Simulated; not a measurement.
An input:

```yaml
crystal:
  lattice:
    - [2.8953043781, 0.0, 0.0]
    - [-1.447652189, 2.5074071431, 0.0]
    - [0.0, 0.0, 9.2650696379]
  atoms:
    - { symbol: Ti, position: [0.0, 1.0, 0.0] }
    - { symbol: Ti, position: [0.0, 1.0, 0.5] }
    - { symbol: Ti, position: [0.3333333333, 0.6666666667, 0.25] }
    - { symbol: Ti, position: [0.6666666667, 0.3333333333, 0.75] }
hamiltonian:
  xc: pbesol
  pseudopotentials:
    kind: paw
    paw:
      Ti: "pseudopotentials/Ti.paw"
basis:
  ecutwfc: 420
  fft_grid_basis: typed
kpoints:
  mp_grid: { grid: [16, 16, 5], shift: [0, 0, 0] }
magnetization:
  spin_polarized: false
scf:
  occupations: { method: fermi_dirac, width: 0.1 }
```

and its output:

```
Warning: the record states the generating functional pbe (its physics header spells it `PBE`), which answers neither for hamiltonian.xc's functional nor for the pbesol family's — results may be inconsistent (PPs are generated against a specific XC)
Engine: dft, x86_64-unknown-linux-gnu
Pseudopotentials: kind: paw
Pseudopotential: Ti, paw, valence charge 12, recommended cutoff 420 eV (normal) 
Functional definition: PBEsol
  exchange = pbesol_x
  correlation = pbesol_c
Crystal: 4 atoms, lattice volume = 67.262 Å³
Basis set: ecut = 420 eV, 1315 PW (Γ)
Bands: 29, of which v1, the nominal top of the filled ones, is band 24 counted from 1 (23 counted from 0)
Symmetry: 24 space group operations
Space group: P63/mmc (ITA 194), of the structure as read, at distance tolerance 4.1e-5 Å
k-points: 90 of 1280
Non-local potential: Ti, projectors of the file, l = 0: 3, l = 1: 2, l = 2: 3, l = 3: 1
PAW form: soft (Blöchl's): semilocal exchange-correlation on the pseudo side does not see the compensation charge
PAW frozen core: Ti, regenerated for the run's functional, and the local potential with it (the file was generated under x = pbe(κ = 0.804, μ = 0.2195149727645171), c = pbe(β = 0.06672455060314922))
PAW one-centre angular grid: Ti, 590 points (default); XC on 64 Gauss nodes
Initial density: superposition of atomic densities (neutral atoms: chi_scale 0, normalization atom), corrected by the library's trained network
Initial wavefunctions: pseudopotential atomic-orbital guess
Functional: x = pbesol(κ = 0.804, μ = 0.12345679012345678), c = pbesol(β = 0.046)
SCF iter   1: F=—  HF=-9895.520230 eV  |F-HF|=—  |Δ(HF+E_count)|=         —  Δρ=8.68e-3  dr2=6.25e-2  ethr=1.77e-3  ⟨swp⟩=4.3  Hψ=10059  notcnv=0
SCF iter   2: F=—  HF=-9895.507735 eV  |F-HF|=—  |Δ(HF+E_count)|=   1.25e-2  Δρ=3.49e-3  dr2=9.42e-3  ethr=1.30e-4  ⟨swp⟩=2.5  Hψ=4109  notcnv=0
SCF iter   3: F=—  HF=-9895.505580 eV  |F-HF|=—  |Δ(HF+E_count)|=   2.16e-3  Δρ=7.15e-4  dr2=2.95e-4  ethr=1.96e-5  ⟨swp⟩=2.0  Hψ=3279  notcnv=0
SCF iter   4: F=—  HF=-9895.505543 eV  |F-HF|=—  |Δ(HF+E_count)|=   3.68e-5  Δρ=1.12e-4  dr2=8.81e-6  ethr=6.15e-7  ⟨swp⟩=2.0  Hψ=3354  notcnv=0
SCF iter   5: F=—  HF=-9895.505538 eV  |F-HF|=—  |Δ(HF+E_count)|=   5.33e-6  Δρ=2.86e-5  dr2=6.48e-7  ethr=1.84e-8  ⟨swp⟩=2.1  Hψ=3264  notcnv=0
SCF iter   6: F=-9895.505538 eV  HF=-9895.505538 eV  |F-HF|=8.77e-9  |Δ(HF+E_count)|=   1.29e-7  Δρ=6.35e-6  dr2=2.58e-8  ethr=2.08e-10  ⟨swp⟩=2.6  Hψ=5290  notcnv=0
SCF 1 converged in 6 iterations: F = -9895.505538 eV  dr2 = 2.58e-8
SCF converged after 6 iterations
Free energy (F): -9895.505538 eV
Harris-Foulkes:  -9895.505538 eV  (|F-HF|=8.77e-9)
Internal energy: -9895.299716 eV  (E = F + TS)
E sigma→0 (E₀):  -9895.402627 eV
Entropy (-TS):   -0.205822 eV (-51.456 meV/atom)
Fermi energy:    13.684593 eV
--- Per-component energies (eV) ---
  E_band       = -604.174927
  E_kinetic    = 1091.923506
  E_local      = -3181.101324  (includes V_loc(G=0)·N_el)
  E_nonlocal   = 37.654193
  E_hartree    = 1308.354605
  E_xc         = -387.497391
  E_vxc        = -486.946423  (∫ρ·V_xc dr)
  E_paw        = -4090.213616  (= ΣΔE_a)
  E_vpaw       = -682.415967  (= ΣTr[D̂ρ^β])
  E_aug_tail   = 0.000400  (compensation charges beyond the density's cutoff)
  E_ewald      = -4674.977626
  E_core_change = 0.557537  (= ΣΔE_core)
  E_smearing   = -0.205822  (= −TS)
  E_closure    = -0.000000  (closes the sum)
  Σ components = -9895.505538   (vs F -9895.505538, Δ=0.00e0)
```

Timing: the run behind this (4 atoms in its input) took 2.3 s (wall time) on 2 threads of Intel Xeon Platinum 8488C (Sapphire Rapids). The host was shared with other jobs. The program was a development build.
